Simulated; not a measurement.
# armchair GaN nanoribbon (N = 7, H edges): bands by functional and under strain, part 2 of 4

Aim: is the armchair GaN nanoribbon (N = 7, H edges) a metal or a semiconductor?

DFT PBE, plane waves, PAW; relaxation of a wire's period (the session's first sound run).

So far. Step 2 (Relaxing the period): The cell's length comes to 5.571 Å with spin left out.

## Step 3: The wire at its relaxed period

This step: DFT PBE, plane waves, PAW; channels and complex bands of a perfect wire.

At the relaxed period the Bloch states of the perfect wire are found at each energy: those that move forward count the open channels, and those that decay describe how a disturbance dies away inside the wire itself. An energy step of 0.035 eV is under the 0.039 eV that the program asks for its thermal average at 300 K.

File input.yaml:

```yaml
crystal:
  lattice:
    - [19.263, 0.0, 0.0]
    - [0.0, 7.0, 0.0]
    - [0.0, 0.0, 5.5709791535]
  atoms:
    - { symbol: Ga, position: [0.248682936, 0.5, 0.996882281] }
    - { symbol: Ga, position: [0.416565641, 0.5, 0.004163633] }
    - { symbol: Ga, position: [0.583434359, 0.5, 0.004163633] }
    - { symbol: Ga, position: [0.751317064, 0.5, 0.996882281] }
    - { symbol: "N", position: [0.25358717, 0.5, 0.325444854] }
    - { symbol: "N", position: [0.416835904, 0.5, 0.337027532] }
    - { symbol: "N", position: [0.583164096, 0.5, 0.337027532] }
    - { symbol: "N", position: [0.74641283, 0.5, 0.325444854] }
    - { symbol: H, position: [0.207970609, 0.5, 0.417846545] }
    - { symbol: H, position: [0.792029391, 0.5, 0.417846545] }
    - { symbol: Ga, position: [0.333889527, 0.5, 0.504932223] }
    - { symbol: Ga, position: [0.5, 0.5, 0.504000807] }
    - { symbol: Ga, position: [0.666110473, 0.5, 0.504932223] }
    - { symbol: "N", position: [0.332992094, 0.5, 0.837454857] }
    - { symbol: "N", position: [0.5, 0.5, 0.837256828] }
    - { symbol: "N", position: [0.667007906, 0.5, 0.837454857] }
    - { symbol: H, position: [0.178322525, 0.5, 0.859673311] }
    - { symbol: H, position: [0.821677475, 0.5, 0.859673311] }
kpoints:
  mp_grid: { grid: [1, 1, 15] }
  band_path: { path: ["Γ", Z], npoints: 50 }
scf:
  occupations: { method: fermi_dirac, width: 0.05 }
hamiltonian:
  xc: pbe
output:
  transmission:
    e_range: [-2, 2]
    de: 0.035
    kmesh: [1, 1]
    reduced_basis: true
    leads: [[0, 0]]
  dos: { e_range: [-5, 4] }
  write_potential: true
  write_density: true
  volumetric_format: npy
  elf: true
```

Command:

```bash
dft run input.yaml --threads 8 --pin off --max-ram 16384MiB --backend cpu --events-out ev --progress --plain --runs-dir out
```

Numbers of over 12 decimals in the logs are rounded to 6 here.

The log of the run:

```text
[...]
Crystal: 18 atoms, lattice volume = 751.196 Å³
Basis set: ecut = 420 eV, 14681 PW (Γ)
Bands: 83, of which v1, the nominal top of the filled ones, is band 65 counted from 1 (64 counted from 0)
Symmetry: 4 space group operations
[...]
k-points: 8 of 15 (time reversal used)
[...]
SCF iter   1: F=—  HF=-29233.711517 eV  |F-HF|=—  |Δ(HF+E_count)|=         —  Δρ=2.10e-3  dr2=2.66e-2  ethr=1.77e-3  ⟨swp⟩=6.2  Hψ=2913  notcnv=0  defer=8
[...]
SCF iter   8: F=-29233.728485 eV  HF=-29233.728485 eV  |F-HF|=3.63e-8  |Δ(HF+E_count)|=   2.13e-7  Δρ=1.82e-6  dr2=2.04e-8  ethr=7.69e-11  ⟨swp⟩=12.6  Hψ=2816  notcnv=0
SCF 1 converged in 8 iterations: F = -29233.728485 eV  dr2 = 2.04e-8
[...]
NSCF: frozen V_eff on 51 k-points
transmission: 7 of 42 steps passed
transmission: 14 of 42 steps passed
[...]
transmission: 42 of 42 steps passed
WARN: The output density's exchange-correlation potential varies sharply where the density is thin. Do not read a vacuum level from v_tot or v_xc, or from such a field of the output density. On a cell that repeats whose density bears no net charge and no dipole along the vacuum's axis use v_es (v_loc + v_h of the components); under efield.dipole_correction with no amplitude use v_es + v_field, which holds any externa [...]
Second SCF, for the conductance: iteration 1, dr2 2.337e-8 eV
Second SCF, for the conductance: iteration 2, dr2 7.715e-9 eV
transmission: 7 of 42 steps passed
transmission: 14 of 42 steps passed
[...]
transmission: 42 of 42 steps passed
SCF converged after 8 iterations
Free energy (F): -29233.728485 eV
[...]
Internal energy: -29233.728485 eV  (E = F + TS)
E sigma→0 (E₀):  -29233.728485 eV
Fermi energy:    -0.803996 eV
[...]
--- Band table (eV; the first three rows and the last of 8) ---
  k-point 0: bands = [... 61 lower, -2.5349, -2.3465, -2.1759, -2.1392, 0.4835, 1.5289, 2.3781, 2.4078, ... 14 higher]
  k-point 1: bands = [... 61 lower, -2.5323, -2.3813, -2.2025, -2.1517, 0.5300, 1.5383, 2.3773, 2.4059, ... 14 higher]
  k-point 2: bands = [... 61 lower, -2.5253, -2.4815, -2.2794, -2.1888, 0.6607, 1.5702, 2.3734, 2.3980, ... 14 higher]
  k-point 7: bands = [... 61 lower, -3.1130, -2.7916, -2.6449, -2.4625, 1.9128, 2.1774, 2.2609, 2.2718, ... 14 higher]
--- Transmission ---
  basis      : 1183 plane waves across, 7 finite elements along
  points     : 1, standing for a mesh of 1 x 1
  filling    : by a second SCF (2 iterations) under fermi_dirac of width 0.025852 eV on a mesh of 1 x 1 x 18, whose Fermi level is -0.817370 eV
  energies   : 115 from -2.000000 to 1.990000 eV about the Fermi level, 0.035000 eV apart; the leads are filled to 0.000000 eV, and channels, transmission and decay are at -0.005000 eV
  crystal 0  : N7H4Ga7, at the sites [0, 0], period 5.5710 Å: whole cells are its period
    offset         : up to 0.0000 Å between an atom of the period and one for which it stands
    filled         : 0.4 meV over the level at which it is neutral
    channels       : 0.000000e0 a spin
    conductance    : 1.2440e-8 S/m² at 300 K; may be off by some 0.4 % by where its bands' edges are placed, 0.5 % from the distance to neutral
    slowest decay  : 0.2926 /Å at (0.0000, 0.0000)
```

It took 9.3 min on 8 threads of Arm Neoverse V2, shared host; peak memory 3.9 GiB; 43 min of CPU time.

This step gave:

```
channels at the energy nearest the Fermi level, one spin        : 0
conductance of the lead as this run defines it                  : 2.16e-22 G₀
slowest decay in the lead at the energy nearest the Fermi level : 0.2926 Å⁻¹
band gap                                                        : 2.623 eV
```

Open channels of the lead, one spin against energy, zero at the Fermi level:

| energy (eV) | open channels of the lead, one spin |
| --- | --- |
| -2.000 | 5 |
| -1.895 | 3 |
| -1.790 | 3 |
| -1.685 | 2 |
| -1.615 | 3 |
| -1.510 | 2 |
| -1.405 | 2 |
| -1.300 | 0 |
| -1.195 | 0 |
| -1.090 | 0 |
| -0.985 | 0 |
| -0.915 | 0 |
| -0.810 | 0 |
| -0.705 | 0 |
| -0.600 | 0 |
| -0.495 | 0 |
| -0.390 | 0 |
| -0.285 | 0 |
| -0.215 | 0 |
| -0.110 | 0 |
| -0.005 | 0 |
| 0.100 | 0 |
| 0.205 | 0 |
| 0.310 | 0 |
| 0.415 | 0 |
| 0.485 | 0 |
| 0.590 | 0 |
| 0.695 | 0 |
| 0.800 | 0 |
| 0.905 | 0 |
| 1.010 | 0 |
| 1.115 | 0 |
| 1.185 | 0 |
| 1.290 | 0 |
| 1.395 | 1 |
| 1.500 | 1 |
| 1.605 | 1 |
| 1.710 | 1 |
| 1.815 | 1 |
| 1.885 | 1 |

The slowest values at each energy, most degenerate partners merged, listed up to 1.5 1/Å. The Im kz of the slowest decaying states by energy, zero at the Fermi level:

| energy (eV) | decay 1 (Å⁻¹) | decay 2 (Å⁻¹) | decay 3 (Å⁻¹) | decay 4 (Å⁻¹) |
| --- | --- | --- | --- | --- |
| -2.000 | 0.285 | 0.325 | 0.339 | 0.390 |
| -1.790 | 0.0696 | 0.264 | 0.299 | 0.336 |
| -1.615 | 0.146 | 0.223 | 0.318 | 0.339 |
| -1.405 | 0.139 | 0.197 | 0.339 | 0.367 |
| -1.195 | 0.181 | 0.218 | 0.232 | 0.239 |
| -0.985 | 0.257 | 0.264 | 0.270 | 0.370 |
| -0.810 | 0.272 | 0.302 | 0.311 | 0.379 |
| -0.600 | 0.285 | 0.332 | 0.355 | 0.388 |
| -0.390 | 0.293 | 0.356 | 0.389 | 0.394 |
| -0.215 | 0.295 | 0.372 | 0.398 | 0.400 |
| -0.005 | 0.293 | 0.387 | 0.400 | 0.401 |
| 0.205 | 0.284 | 0.399 | 0.400 | 0.401 |
| 0.415 | 0.270 | 0.397 | 0.400 | 0.402 |
| 0.590 | 0.252 | 0.395 | 0.397 | 0.400 |
| 0.800 | 0.221 | 0.390 | 0.393 | 0.396 |
| 1.010 | 0.176 | 0.385 | 0.387 | 0.390 |
| 1.185 | 0.115 | 0.379 | 0.382 | 0.383 |
| 1.395 | 0.371 | 0.373 | 0.373 | 0.415 |
| 1.605 | 0.360 | 0.361 | 0.363 | 0.409 |
| 1.815 | 0.343 | 0.349 | 0.351 | 0.401 |

Electronic bands along the path, in eV, zero at the Fermi level:

| point | band 62 | band 63 | band 64 | band 65 | band 66 | band 67 | band 68 | band 69 |
| --- | --- | --- | --- | --- | --- | --- | --- | --- |
| Γ | -1.73 | -1.54 | -1.37 | -1.34 | 1.29 | 2.33 | 3.18 | 3.21 |
| halfway | -1.97 | -1.74 | -1.67 | -1.50 | 1.83 | 2.52 | 3.16 | 3.17 |
| Z | -2.38 | -1.96 | -1.87 | -1.66 | 2.83 | 2.88 | 3.06 | 3.11 |

Valence density in the ca plane at fractional y = 0.500, with atoms of Ga and N and H within 0.2 Å of it. It is the smooth field of the valence electrons, not physical close to the nuclei.

Ten steps, logarithmic in the rise over the least value, from '0' (0 e/Å³) to '9' (18 e/Å³), each cell a mean:
```
000000000000000
000000000000000
000000000000000
000000000001221
211112320001343
963455531001248
853455432111247
210113698434554
211123587434554
963456531101248
853355432111237
210113698434554
211123587434554
963456531101248
853345432111237
210112699434554
211123587434554
963456531001248
853345531001247
110012210001343
000000000000111
000000000000000
000000000000000
000000000000000
```
Columns run along c (5.6 Å), rows up along a (19.3 Å). Atoms in or near the plane, at fractional coordinates: Ga at (0.00, 0.25), Ga at (0.00, 0.42), Ga at (0.00, 0.58), Ga at (0.00, 0.75), N at (0.33, 0.25), N at (0.34, 0.42), N at (0.34, 0.58), N at (0.33, 0.75), H at (0.42, 0.21), H at (0.42, 0.79), Ga at (0.50, 0.33), Ga at (0.50, 0.50), Ga at (0.50, 0.67), N at (0.84, 0.33) and more.

ELF in the ca plane at fractional y = 0.500, with atoms of Ga and N and H within 0.2 Å of it. It is the smooth field of the valence electrons, not physical close to the nuclei.

Ten even steps from '_' (0.00 × 1e-1) to '@' (9.99 × 1e-1), each cell a mean:
```
______________________________
::__________________..==****++
%%--________________++@@@@@@@@
@@==______::--::____##@@@@@@@@
++--..::==%%@@@@--__==@@@@@@##
....--##++++%%##--____--==::__
....--****++##==::....--==--..
==..__..::--....__::++##==++##
--....::--==::....::==********
....--##**==##**::....::::::__
....--********++::....--==--..
==..__..::--..____::++##++++##
--....::--==::....::==********
__..--##**==##**::....::--::..
....--********++::....--==--..
==..__..::::..____::++##++++##
--....::====--....::==********
....==##++==##++::__..::--::..
....--****##@@%%--__..++++==..
**--....--##@@%%::__++@@@@@@@@
@@==______....______##@@@@@@@@
##::________________++@@@@@@@@
..__________________..::====--
______________________________
```
Columns run along c (5.6 Å), rows up along a (19.3 Å). Atoms in or near the plane, at fractional coordinates: Ga at (0.00, 0.25), Ga at (0.00, 0.42), Ga at (0.00, 0.58), Ga at (0.00, 0.75), N at (0.33, 0.25), N at (0.34, 0.42), N at (0.34, 0.58), N at (0.33, 0.75), H at (0.42, 0.21), H at (0.42, 0.79), Ga at (0.50, 0.33), Ga at (0.50, 0.50), Ga at (0.50, 0.67), N at (0.84, 0.33) and more.

Electrostatic potential energy in the ca plane at fractional y = 0.500, with atoms of Ga and N and H within 0.2 Å of it. With pseudopotentials it is smooth inside the atoms' cores, unlike the true potential.

Values in eV, 24 rows by 15 columns, each cell a mean:
```
  3   3   3   3   3   3   3   3   3   3   3   3   3   3   3
  3   3   3   3   3   3   3   3   3   3   3   3   3   3   3
  3   3   3   3   3   3   3   3   3   3   3   3   3   3   3
  3   3   3   3   3   2   2   2   2   3   3   1  -5  -8   0
 -7  -4   0   1   0  -9 -26 -10   0   2   2   0 -16 -26 -10
-23 -22 -13 -14 -36 -42 -32  -6   1   2   2   0  -6 -19 -23
-21 -18  -9 -12 -32 -36 -21  -8  -6  -2   0   0  -6 -16 -21
 -3  -1   1   1  -2 -11 -22 -23 -23 -19  -9 -24 -43 -40 -15
 -7  -5  -1   0  -2 -10 -19 -21 -21 -16  -6 -15 -31 -29 -14
-23 -22 -14 -12 -36 -43 -29  -6  -2  -1   1   0  -5 -18 -23
-21 -19 -10  -8 -25 -33 -22  -9  -6  -3   0   0  -5 -15 -21
 -3  -1   0   1  -2 -11 -22 -23 -23 -19  -9 -24 -43 -40 -15
 -7  -5  -1   0  -2 -10 -19 -21 -21 -16  -6 -15 -31 -30 -14
-23 -22 -14 -12 -36 -44 -30  -6  -2   0   1   0  -5 -18 -23
-22 -19 -10  -8 -24 -32 -22  -9  -7  -3   0   0  -5 -15 -21
 -3  -1   0   1  -2 -11 -22 -23 -23 -19  -9 -23 -43 -40 -15
 -7  -4  -1   0  -3 -10 -19 -21 -21 -16  -6 -15 -31 -30 -14
-23 -22 -12 -17 -43 -46 -27  -5  -2   0   1   0  -6 -19 -23
-22 -19  -9  -8 -23 -34 -36 -10   1   2   2   1  -5 -16 -21
 -2  -1   1   2   1  -4 -13  -5   1   2   2  -1 -20 -31  -7
  3   3   3   3   3   2   2   2   3   3   3   2   0  -1   2
  3   3   3   3   3   3   3   3   3   3   3   3   3   3   3
  3   3   3   3   3   3   3   3   3   3   3   3   3   3   3
  3   3   3   3   3   3   3   3   3   3   3   3   3   3   3
```
Columns run along c (5.6 Å; values clipped at the 3rd and 97th percentile), rows up along a (19.3 Å). Atoms in or near the plane, at fractional coordinates: Ga at (0.00, 0.25), Ga at (0.00, 0.42), Ga at (0.00, 0.58), Ga at (0.00, 0.75), N at (0.33, 0.25), N at (0.34, 0.42), N at (0.34, 0.58), N at (0.33, 0.75), H at (0.42, 0.21), H at (0.42, 0.79), Ga at (0.50, 0.33), Ga at (0.50, 0.50), Ga at (0.50, 0.67), N at (0.84, 0.33) and more.

By hand: a barrier of this wire, of length L, would pass T ∝ exp(−2κL) at this energy; with κ = 0.293 Å⁻¹ one decade takes ln 10 / (2κ) = 3.93 Å.

At the computed energy nearest the Fermi level there are 0 channels a spin, and the thermal average gives 2.2e-22 G₀; the gap is 2.62 eV.

## Step 4: Another level of theory, level LDA, cutoff 420 eV

This step: DFT LDA, plane waves, PAW; bands of a perfect wire at the PBE geometry.

The atoms stay at the PBE geometry and the functional changes. At fixed atoms LDA and the gradient-corrected functionals usually give like bands; this run checks that. Against the first PBE run of this kind, the mesh along the wire has 11 points against 15.

Edit input.yaml of step 3 so:

```diff
@@ -25,3 +25,3 @@
 kpoints:
-  mp_grid: { grid: [1, 1, 15] }
+  mp_grid: { grid: [1, 1, 11] }
   band_path: { path: ["Γ", Z], npoints: 50 }
@@ -30,14 +30,2 @@
 hamiltonian:
-  xc: pbe
-output:
-  transmission:
-    e_range: [-2, 2]
-    de: 0.035
-    kmesh: [1, 1]
-    reduced_basis: true
-    leads: [[0, 0]]
-  dos: { e_range: [-5, 4] }
-  write_potential: true
-  write_density: true
-  volumetric_format: npy
-  elf: true
+  xc: lda
```

The log of the run:

```text
[...]
Crystal: 18 atoms, lattice volume = 751.196 Å³
Basis set: ecut = 420 eV, 14681 PW (Γ)
Bands: 83, of which v1, the nominal top of the filled ones, is band 65 counted from 1 (64 counted from 0)
Symmetry: 4 space group operations
[...]
k-points: 6 of 11 (time reversal used)
[...]
SCF iter   1: F=—  HF=-28629.299862 eV  |F-HF|=—  |Δ(HF+E_count)|=         —  Δρ=7.43e-3  dr2=4.43e-1  ethr=1.77e-3  ⟨swp⟩=6.3  Hψ=2160  notcnv=0  defer=16
[...]
SCF iter   9: F=-28629.192745 eV  HF=-28629.192745 eV  |F-HF|=1.13e-8  |Δ(HF+E_count)|=   1.31e-7  Δρ=2.45e-6  dr2=5.01e-8  ethr=7.69e-11  ⟨swp⟩=12.3  Hψ=1875  notcnv=0
SCF 1 converged in 9 iterations: F = -28629.192745 eV  dr2 = 5.01e-8
[...]
SCF converged after 9 iterations
Free energy (F): -28629.192745 eV
[...]
Internal energy: -28629.192745 eV  (E = F + TS)
E sigma→0 (E₀):  -28629.192745 eV
Fermi energy:    -1.058095 eV
[...]
--- Band table (eV; the first three rows and the last of 6) ---
  k-point 0: bands = [... 61 lower, -2.8174, -2.6157, -2.4429, -2.4071, 0.2444, 1.3141, 2.0017, 2.0349, ... 14 higher]
  k-point 1: bands = [... 61 lower, -2.8124, -2.6820, -2.4936, -2.4310, 0.3291, 1.3273, 2.0003, 2.0317, ... 14 higher]
  k-point 2: bands = [... 61 lower, -2.8653, -2.8016, -2.6337, -2.5010, 0.5578, 1.3820, 1.9925, 2.0132, ... 14 higher]
  k-point 5: bands = [... 61 lower, -3.3723, -3.0982, -2.9068, -2.7401, 1.6213, 1.8804, 1.9600, 1.9692, ... 14 higher]
```

Run time: 30 s. Hardware: 8 threads; peak memory 3.8 GiB.

Numbers from this step:

```
band gap : 2.651 eV
```

The electronic bands at the labelled points (eV, zero at the Fermi level):

| point | band 62 | band 63 | band 64 | band 65 | band 66 | band 67 | band 68 | band 69 |
| --- | --- | --- | --- | --- | --- | --- | --- | --- |
| Γ | -1.76 | -1.56 | -1.38 | -1.35 | 1.30 | 2.37 | 3.06 | 3.09 |
| halfway | -2.00 | -1.77 | -1.69 | -1.52 | 1.85 | 2.53 | 3.04 | 3.04 |
| Z | -2.42 | -1.99 | -1.90 | -1.68 | 2.83 | 2.90 | 2.93 | 3.05 |

The gap is 2.65 eV, against 2.62 eV under PBE at the relaxed period.

## Step 5: Another level of theory, level PBEsol, cutoff 420 eV

This step: DFT PBEsol, plane waves, PAW; bands of a perfect wire at the PBE geometry.

The atoms stay at the PBE geometry and the functional changes. At fixed atoms LDA and the gradient-corrected functionals usually give like bands; this run checks that. Against the first PBE run of this kind, the mesh along the wire has 11 points against 15.

Edit input.yaml of step 4 so:

```diff
@@ -30,2 +30,2 @@
 hamiltonian:
-  xc: lda
+  xc: pbesol
```

The log of the run:

```text
[...]
Crystal: 18 atoms, lattice volume = 751.196 Å³
Basis set: ecut = 420 eV, 14681 PW (Γ)
Bands: 83, of which v1, the nominal top of the filled ones, is band 65 counted from 1 (64 counted from 0)
Symmetry: 4 space group operations
[...]
k-points: 6 of 11 (time reversal used)
[...]
--- Band table (eV; the first three rows and the last of 6) ---
  k-point 0: bands = [... 61 lower, -2.6018, -2.4099, -2.2377, -2.2001, 0.4667, 1.5374, 2.2979, 2.3304, ... 14 higher]
  k-point 1: bands = [... 61 lower, -2.5970, -2.4752, -2.2877, -2.2237, 0.5529, 1.5525, 2.2968, 2.3274, ... 14 higher]
  k-point 2: bands = [... 61 lower, -2.6560, -2.5862, -2.4262, -2.2928, 0.7849, 1.6121, 2.2899, 2.3098, ... 14 higher]
  k-point 5: bands = [... 61 lower, -3.1546, -2.8806, -2.6945, -2.5282, 1.8606, 2.1811, 2.2058, 2.2299, ... 14 higher]
[key lines of the parts left out:]
SCF converged after 9 iterations
Free energy (F): -28915.857710 eV
Fermi energy:    -0.843270 eV
```

Elapsed: 31 s, on 8 threads; peak memory 3.8 GiB.

Electronic bands along the path, in eV, zero at the Fermi level:

| point | band 62 | band 63 | band 64 | band 65 | band 66 | band 67 | band 68 | band 69 |
| --- | --- | --- | --- | --- | --- | --- | --- | --- |
| Γ | -1.76 | -1.57 | -1.39 | -1.36 | 1.31 | 2.38 | 3.14 | 3.17 |
| halfway | -2.00 | -1.77 | -1.70 | -1.53 | 1.87 | 2.55 | 3.12 | 3.13 |
| Z | -2.41 | -1.99 | -1.90 | -1.68 | 2.86 | 2.92 | 3.02 | 3.13 |

The gap is 2.67 eV, against 2.62 eV under PBE at the relaxed period.

## Step 6: Levels at the same atoms, level r2SCAN, cutoff 500 eV

This step: DFT r2SCAN, plane waves, PAW; bands of a perfect wire at the PBE geometry.

The atoms stay at the PBE geometry and the functional changes. r2SCAN also reads the kinetic-energy density; it often gives larger moments and wider gaps than PBE, at a higher cost. Against the first PBE run of this kind, the cutoff is 500 eV against 420 and the mesh along the wire has 11 points against 15.

Edit input.yaml of step 5 so:

```diff
@@ -30,2 +30,2 @@
 hamiltonian:
-  xc: pbesol
+  xc: r2scan
```

The log of the run:

```text
[...]
Crystal: 18 atoms, lattice volume = 751.196 Å³
Basis set: ecut = 500 eV, 19055 PW (Γ), exchange–correlation on 576×216×180 points (64 copies of the dense FFT grid, shifted against one another)
Bands: 83, of which v1, the nominal top of the filled ones, is band 65 counted from 1 (64 counted from 0)
Symmetry: 4 space group operations
[...]
k-points: 6 of 11 (time reversal used)
[...]
--- Band table (eV; the first three rows and the last of 6) ---
  k-point 0: bands = [... 61 lower, -2.8112, -2.6232, -2.4490, -2.4118, 0.6649, 1.7709, 2.6190, 2.6473, ... 14 higher]
  k-point 1: bands = [... 61 lower, -2.8067, -2.6880, -2.4985, -2.4355, 0.7528, 1.7908, 2.6169, 2.6426, ... 14 higher]
  k-point 2: bands = [... 61 lower, -2.8678, -2.7969, -2.6360, -2.5048, 0.9903, 1.8633, 2.6069, 2.6208, ... 14 higher]
  k-point 5: bands = [... 61 lower, -3.3669, -3.0940, -2.9065, -2.7418, 2.1186, 2.4827, 2.5138, 2.5758, ... 14 higher]
[key lines of the parts left out:]
SCF converged after 8 iterations
Free energy (F): -29291.646397 eV
Fermi energy:    -0.849759 eV
```

The job ended after 53 s (8 threads; peak memory 5.7 GiB; 7 min of CPU time).

Electronic bands along the path, in eV, zero at the Fermi level:

| point | band 62 | band 63 | band 64 | band 65 | band 66 | band 67 | band 68 | band 69 |
| --- | --- | --- | --- | --- | --- | --- | --- | --- |
| Γ | -1.96 | -1.77 | -1.60 | -1.56 | 1.51 | 2.62 | 3.47 | 3.50 |
| halfway | -2.21 | -1.97 | -1.90 | -1.73 | 2.08 | 2.82 | 3.44 | 3.45 |
| Z | -2.62 | -2.20 | -2.11 | -1.89 | 3.16 | 3.19 | 3.33 | 3.45 |

The gap is 3.08 eV, against 2.62 eV under PBE at the relaxed period.

## Step 7: Side by side

Times are for 8 threads of Arm Neoverse V2, shared host. The series side by side:

| no. | level | band gap (eV) | time | memory (GiB) |
| --- | --- | --- | --- | --- |
| 1 | LDA | 2.651 | 30 s | 3.8 |
| 2 | PBEsol | 2.667 | 31 s | 3.8 |
| 3 | r2SCAN | 3.077 | 53 s | 5.7 |

(Continued in part 3 of 4.)

[Logs are printed without paths, hosts, clocks, repeated set-up lines and the standing remarks that a program may print on its own settings, such as how far it seeks lower states.]

[Hosts, paths, dates, database ids (printed as entryN), source tags and the programs' standing remarks are cut or masked in the printed files.]
